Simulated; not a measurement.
Level of theory: DFT PBE, scalar-relativistic, plane waves, PAW. Settings: cutoff 420 eV, Γ-centred meshes spaced at most about 0.3 Å⁻¹ (2π included), Gaussian smearing. No spin polarisation in the final relaxations.

These are static total energies at zero pressure.

Compare these two cells of Sn3SeS2, each relaxed at this level.

A.

Space group I4/mmm (No. 139). a = 4.191 Å, b = 4.191 Å, c = 17.760 Å, α = 90.00°, β = 90.00°, γ = 90.00°
```
atom  site  symmetry       x       y       z
  Sn    2a     4/mmm  0.0000  0.0000  0.0000
  Sn    4e       4mm  0.5000  0.5000  0.1704
  Se    2b     4/mmm  0.5000  0.5000  0.0000
   S    4e       4mm  0.5000  0.5000  0.3327
```

B.

Space group Cmcm (No. 63). a = 4.174 Å, b = 11.926 Å, c = 12.551 Å, α = 90.00°, β = 90.00°, γ = 90.00°
| atom | site | symmetry | x | y | z |
| --- | --- | --- | --- | --- | --- |
| Sn | 8f | m.. | 0.5000 | 0.1271 | 0.0759 |
| Sn | 4c | m2m | 0.5000 | 0.1346 | 0.7500 |
| Se | 4c | m2m | 0.5000 | 0.3645 | 0.7500 |
| S | 8f | m.. | 0.5000 | 0.3449 | 0.0855 |

Task: Which would you expect to be lower, and how large is the difference?

Result: B is lower, by 22 meV/atom. A has Se and S ordered on rock salt sites, space group I4/mmm (No. 139), 26.0 Å³/atom and a gap of 0.15 eV on its mesh; B has space group Cmcm (No. 63), 26.0 Å³/atom and a gap of 0.23 eV. Counting S or Se atoms around Sn (for each partner element, those within 1.25 times its shortest distance or 1.15 times the sum of covalent radii, where it is the nearest in units of that sum or under 1.3; a plus sign parts groups by distance over the sum of covalent radii; a slash parts the counts of unlike sites), A has Sn 6 and B has Sn 1+4/5. In A, Sn on a site of symmetry 4/mmm has 4 Se at 2.96 Å and 2 S at 2.97 Å; Se has 6 Sn at 2.96–3.03 Å; S has 6 Sn at 2.88–2.97 Å; 1 more site not described. In B, around Sn on a site of symmetry m lie 1 S at 2.60 Å, 2 S at 2.93 Å and 2 Se at 3.02 Å; around Se lie 1 Sn at 2.74 Å and 4 Sn at 3.02 Å; around S lie 1 Sn at 2.60 Å and 4 Sn at 2.93–2.95 Å; 1 more site not described. Both come from invented guesses.

No dispersion correction is applied, so the spacing and binding between layers, chains or molecules are poorly described (Cmcm), and this can change margins and order among such cells. Kohn–Sham gaps at this level usually fall short of measured ones. Cells relaxed within their symmetry can be saddle points.

Time and hardware: of two of the runs behind this (PBE cell relaxation; inputs of 6 to 12 atoms), the shorter took 19 min of wall time and the longer 21 min, on one thread of Intel Xeon at 2.5 GHz (Skylake/Cascade Lake). Launch command: `dft run input.yaml --threads 1 --pin off --max-ram 2560MiB --backend cpu --events-out ev --progress --plain --runs-dir out`. The hosts were shared, so the times are rough. The program was a development build.
